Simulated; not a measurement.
## Rb2SeBr6, relaxation

Run with:

```bash
dft run input.yaml --threads 2 --pin off --max-ram 3584MiB --backend cpu --events-out ev --progress --plain --runs-dir out
```

The input file (plane waves):

```yaml
crystal:
  lattice:
    - [0.0, 5.159582, 5.159582]
    - [5.159582, 0.0, 5.159582]
    - [5.159582, 5.159582, 0.0]
  atoms:
    - { symbol: Se, position: [0.0, 0.0, 0.0] }
    - { symbol: Rb, position: [0.25, 0.25, 0.25] }
    - { symbol: Rb, position: [0.75, 0.75, 0.75] }
    - { symbol: Br, position: [0.76, 0.24, 0.24] }
    - { symbol: Br, position: [0.24, 0.76, 0.24] }
    - { symbol: Br, position: [0.24, 0.76, 0.76] }
    - { symbol: Br, position: [0.76, 0.24, 0.76] }
    - { symbol: Br, position: [0.24, 0.24, 0.76] }
    - { symbol: Br, position: [0.76, 0.76, 0.24] }
  symmetry: { tolerance: 0.0003 }
kpoints:
  mp_grid: { grid: [5, 5, 5], shift: [0, 0, 0] }
magnetization:
  spin_polarized: false
scf:
  occupations: { method: fermi_dirac, width: 0.0153 }
  lower_state_search: "off"
hamiltonian:
  pseudopotentials: { kind: paw }
  xc: lda
basis:
  ecutwfc: 420
  fft_grid_basis: typed
relax:
  max_steps: 40
  cell: { p_target: 0.0 }
output:
  forces: true
  stress: true
  eigenvalues: true
  bader: true
  populations: true
  elf: true
  write_potential: true
  volumetric_format: npy
  dos:
    e_range: [-12, 8]
    de: 0.05
    projected: { site_lists: { Br: [Br], Rb: [Rb], Se: [Se] } }
checkpoint:
  read: saved_state
```

Origin of the cell: a known structure type with other elements, at an estimated volume, so it need not be a known compound.

The saved state is a converged single point of the same cell.

Steps («new basis» is an SCF on plane waves selected anew at the same cell):

| step | ΔF (meV/atom) | max force component (eV/Å) | P (GPa) | volume (Å³) | SCF iterations | step was |
| --- | --- | --- | --- | --- | --- | --- |
| 1 | 0.0 | 0.850 | 1.31 | 274.71 | 5 | accepted |
| 2 | -19.5 | 0.386 | -0.73 | 262.84 | 7 | accepted |
| 3 | -24.9 | 0.046 | -0.26 | 265.76 | 6 | accepted |
| 4 | -25.1 | 0.002 | -0.08 | 264.79 | 6 | accepted |
| 5 | -25.1 | 0.002 | 0.00 | 263.95 | 6 | accepted |
| 6 | -25.0 | 0.002 | 0.00 | 263.95 | 6 | new basis |

The starting structure.

Space group Fm-3m (No. 225); the run's cell has a = 7.297 Å, b = 7.297 Å, c = 7.297 Å, α = 60.00°, β = 60.00°, γ = 60.00°. Shortest distances: Br–Se 2.48 Å, Br–Br 3.50 Å.

After:

Space group Fm-3m (No. 225); the run's cell has a = 7.200 Å, b = 7.200 Å, c = 7.200 Å, α = 60.00°, β = 60.00°, γ = 60.00°. Shortest distances: Br–Se 2.55 Å, Br–Br 3.59 Å.

```xyz
9
Lattice="0.0000 5.0913 5.0913 5.0913 0.0000 5.0913 5.0913 5.0913 0.0000" Properties=species:S:1:pos:R:3 pbc="T T T"
Se    0.0000    0.0000    0.0000
Rb    2.5457    2.5457    2.5457
Rb    7.6370    7.6370    7.6370
Br    2.5497    5.0913    5.0913
Br    5.0913    2.5497    5.0913
Br    7.6329    5.0913    5.0913
Br    5.0913    7.6329    5.0913
Br    5.0913    5.0913    2.5497
Br    5.0913    5.0913    7.6329
```

| Quantity | Value |
| --- | --- |
| Free energy lowered by | 25.0 meV/atom |
| Volume change | -3.92 % |
| Final pressure | 0.00 GPa |
| Relaxation steps listed | 6 |

Caveats: the relaxation held the start's symmetry, so the end may be a saddle point.

Time: 49 s on 2 threads of Intel(R) Xeon(R) Platinum 8488C (Sapphire Rapids), with other jobs on the host, peak memory 0.69 GiB, from a saved density.
